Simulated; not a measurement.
Level of theory: DFT PBE, scalar-relativistic, plane waves, PAW. All cells share a 420 eV cutoff and Γ-centred k meshes spaced about 0.3 Å⁻¹ or finer (0.25 for metals, 2π included). No spin polarisation.

Temperature and zero-point effects are left out.

Two forms of Al₄Ga₃ were relaxed alike.

A.

```cif
data_structure
_symmetry_space_group_name_H-M 'I4/mmm'
_symmetry_Int_Tables_number 139
_cell_length_a 2.8916
_cell_length_b 2.8916
_cell_length_c 29.3200
_cell_angle_alpha 90.000
_cell_angle_beta 90.000
_cell_angle_gamma 90.000
_cell_volume 245.16
loop_
_atom_site_label
_atom_site_type_symbol
_atom_site_symmetry_multiplicity
_atom_site_Wyckoff_symbol
_atom_site_fract_x
_atom_site_fract_y
_atom_site_fract_z
_atom_site_occupancy
Al1 Al 4 e 0.00000 0.00000 0.14880 1
Al2 Al 4 e 0.50000 0.50000 0.21642 1
Ga1 Ga 4 e 0.50000 0.50000 0.07772 1
Ga2 Ga 2 a 0.00000 0.00000 0.00000 1
```

B.

```cif
data_structure
_symmetry_space_group_name_H-M 'P-3m1'
_symmetry_Int_Tables_number 164
_cell_length_a 2.9391
_cell_length_b 2.9391
_cell_length_c 16.2317
_cell_angle_alpha 90.000
_cell_angle_beta 90.000
_cell_angle_gamma 120.000
_cell_volume 121.43
loop_
_atom_site_label
_atom_site_type_symbol
_atom_site_symmetry_multiplicity
_atom_site_Wyckoff_symbol
_atom_site_fract_x
_atom_site_fract_y
_atom_site_fract_z
_atom_site_occupancy
Al1 Al 2 d 0.33333 0.66667 0.35719 1
Al2 Al 2 d 0.66667 0.33333 0.93049 1
Ga1 Ga 2 c 0.00000 0.00000 0.21292 1
Ga2 Ga 1 b 0.00000 0.00000 0.50000 1
```

Question: Which form is favoured at zero pressure, and by what margin per atom?

Answer: A is lower, by 12 meV/atom. A has Al and Ga ordered on fcc sites, space group I4/mmm (No. 139), 17.5 Å³/atom and no gap on its mesh; B has space group P-3m1 (No. 164), 17.3 Å³/atom and no gap. Counting all near atoms (those within 1.25 times the shortest distance at each site), A and B both have Al 12, Ga 12. Both come from trial cells of a structure search.

The k mesh leaves some 4 meV/atom of noise in the energy of each metallic cell. With atoms moved at random, A and B came back.

Cost: of two of the runs behind this (PBE cell relaxation; inputs of 7 atoms), the shorter needed 19 s of wall time and the longer 2.9 min, on one thread of Intel Xeon 6975P-C (Granite Rapids). Launch command: `dft run input.yaml --threads 1 --pin off --max-ram 2560MiB --backend cpu --events-out ev --progress --plain --runs-dir out`. The hosts were shared, and the program was a development build.
